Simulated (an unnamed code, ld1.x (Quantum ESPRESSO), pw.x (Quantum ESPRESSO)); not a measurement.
## Li: does the PAW potential hold in the solid?

```json
{
  "Element": "lithium",
  "Generator": "ld1.x (Quantum ESPRESSO) 7.5",
  "Type": "PAW",
  "Functional": "PBE",
  "Relativity": "scalar-relativistic",
  "Frozen core": "none",
  "Valence charge": "3",
  "Reference configuration": "1s2 2s1 2p0",
  "Partial waves": "1s (bound): rcut 1.20, rcutus 1.30 bohr; 2s (bound): rcut 1.20, rcutus 1.30 bohr; 2p (bound, empty): rcut 3.85, rcutus 4.35 bohr; 2p channel at 4.9 Ry: rcut 3.85, rcutus 4.35 bohr; 3d channel at 0.45 Ry: rcut 2.85, rcutus 3.25 bohr; 3d channel at 1.2 Ry: rcut 2.85, rcutus 3.25 bohr",
  "Local potential": "all-electron potential smoothed inside 3.75 bohr (lloc = -1)",
  "Core correction": "none",
  "Augmentation charge": "GAUSS, radius 1.10 bohr"
}
```

Atomic tests: cutoffs needed: 45 Ry and 60 Ry (the cutoffs (Ry, on a coarse ladder) from which the occupation-weighted sum of valence levels, in a spherical-Bessel basis at the reference potential, stays within 10 and 1 mRy of its value at 400 Ry); ghost test: no extra level below or beside the all-electron valence levels (s, p, d, f tested) (spherical-Bessel basis up to 400 Ry, 20 bohr box); configuration tests: test run stopped at test 2 of 4 (negative rho), 1 before it not solved.

Crystal test: fcc Li in pw.x 7.5, no spin, 13³ k-points, Fermi–Dirac smearing 0.01 Ry, cutoffs 75/600 Ry. The reference is all-electron LAPW (unnamed code) with the same functional, mesh and smearing; V0 and B0 come from Birch–Murnaghan fits to the pressures at five volumes. Errors are pseudo minus all-electron; Δ is the rms difference of the E(V) curves that follow from these fits, minima aligned, over ±6 % about the mean V0. Mesh and smearing are coarse, so the numbers serve the comparison and aren't converged zero-temperature values; the lattice is a test structure that the element need not adopt.

| V (Å³/atom) | P all-electron (GPa) | P pseudo (GPa) |
| --- | --- | --- |
| 19.331 | 0.71 | 3.39 |
| 19.839 | 0.31 | 2.88 |
| 20.348 | -0.05 | 2.42 |
| 20.857 | -0.37 | 2.00 |
| 21.365 | -0.66 | 1.62 |

All-electron: a0 = 4.329 Å (V0 = 20.28 Å³/atom), B0 = 13.7 GPa.

Pseudopotential: mean pressure error (GPa): +2.47. The pressure does not cross zero within the volumes sampled, so no fit is given. The largest radius (4.35 bohr) exceeds half the bond length (2.90 bohr), so the spheres overlap, which is one possible source of error among others. This is a poor potential for the solid. Atomic configuration tests: test run stopped at test 2 of 4 (negative rho), 1 before it not solved.

At the middle volume, how do free energy and pressure move when the wave cutoff is lowered (ecutrho held at 600 Ry)?

```csv
cutoff (Ry),shift of F (meV/atom),shift of P (GPa)
34,+414.5,-6.53
45,+90.6,-3.08
60,+3.6,-0.30
```

Input at the middle volume:

```
&control
  calculation='scf', prefix='x', pseudo_dir='./', outdir='./tmp', tstress=.true., disk_io='low'
/
&system
  ibrav=0, nat=1, ntyp=1, ecutwfc=75, ecutrho=600, nbnd=8,
  occupations='smearing', smearing='fd', degauss=0.01
/
&electrons
  conv_thr=1e-09, mixing_beta=0.4, electron_maxstep=70
/
ATOMIC_SPECIES
Li 1.0 Li.UPF
CELL_PARAMETERS angstrom
  0.00000000 2.16685863 2.16685863
  2.16685863 0.00000000 2.16685863
  2.16685863 2.16685863 0.00000000
ATOMIC_POSITIONS crystal
Li 0.0000 0.0000 0.0000
K_POINTS automatic
13 13 13 0 0 0
```

```bash
pw.x < Li.scf.in > Li.scf.out
```

Lines of the output:

```
Message from routine setup:
     using ibrav=0 with symmetry is DISCOURAGED, use correct ibrav instead
     lattice parameter (alat)  =       5.7909  a.u.
     unit-cell volume          =     137.3151 (a.u.)^3
     number of electrons       =         3.00
     number of Kohn-Sham states=            8
     kinetic-energy cutoff     =      75.0000  Ry
     charge density cutoff     =     600.0000  Ry
     scf convergence threshold =      1.0E-09
     Exchange-correlation= SLA  PW   PBX  PBC
     number of k points=    84  Fermi-Dirac smearing, width (Ry)=  0.0100
     iteration #  1     ecut=    75.00 Ry     beta= 0.40
     total energy              =     -14.92776816 Ry
     estimated scf accuracy    <       5.88905088 Ry
     iteration #  2     ecut=    75.00 Ry     beta= 0.40
     total energy              =     -14.96656023 Ry
     estimated scf accuracy    <       0.00500917 Ry
     iteration #  3     ecut=    75.00 Ry     beta= 0.40
     total energy              =     -14.99646843 Ry
     estimated scf accuracy    <       0.22834516 Ry
     iteration #  4     ecut=    75.00 Ry     beta= 0.40
     total energy              =     -15.01624462 Ry
     estimated scf accuracy    <       0.22392708 Ry
     iteration #  5     ecut=    75.00 Ry     beta= 0.40
     total energy              =     -15.02304099 Ry
     estimated scf accuracy    <       0.06655414 Ry
     iteration #  6     ecut=    75.00 Ry     beta= 0.40
     total energy              =     -15.02622912 Ry
     estimated scf accuracy    <       0.02704536 Ry
     iteration #  7     ecut=    75.00 Ry     beta= 0.40
     total energy              =     -15.02691217 Ry
     estimated scf accuracy    <       0.01039136 Ry
     iteration #  8     ecut=    75.00 Ry     beta= 0.40
     total energy              =     -15.02714166 Ry
     estimated scf accuracy    <       0.00981615 Ry
     [... 17 iterations left out ...]
     iteration # 26     ecut=    75.00 Ry     beta= 0.40
     total energy              =     -15.02788337 Ry
     estimated scf accuracy    <       0.00016589 Ry
     iteration # 27     ecut=    75.00 Ry     beta= 0.40
     total energy              =     -15.02788908 Ry
     estimated scf accuracy    <       0.00016252 Ry
     iteration # 28     ecut=    75.00 Ry     beta= 0.40
     total energy              =     -15.02789125 Ry
     estimated scf accuracy    <       0.00007299 Ry
     iteration # 29     ecut=    75.00 Ry     beta= 0.40
     total energy              =     -15.02789159 Ry
     estimated scf accuracy    <       0.00000169 Ry
     iteration # 30     ecut=    75.00 Ry     beta= 0.40
     total energy              =     -15.02789160 Ry
     estimated scf accuracy    <       0.00000279 Ry
     iteration # 31     ecut=    75.00 Ry     beta= 0.40
     total energy              =     -15.02789169 Ry
     estimated scf accuracy    <       0.00000264 Ry
     iteration # 32     ecut=    75.00 Ry     beta= 0.40
     total energy              =     -15.02789167 Ry
     estimated scf accuracy    <       0.00000088 Ry
     iteration # 33     ecut=    75.00 Ry     beta= 0.40
     the Fermi energy is     1.2608 ev
!    total energy              =     -15.02789169 Ry
     estimated scf accuracy    <          2.9E-11 Ry
     smearing contrib. (-TS)   =      -0.00241174 Ry
     convergence has been achieved in  33 iterations
          total   stress  (Ry/bohr**3)                   (kbar)     P=       24.20
```

The run at the middle volume (84 k-points, 33 iterations) took about 49 s on one core of a shared host (Neoverse-V1, 32 threads, 247 GiB, load 17).
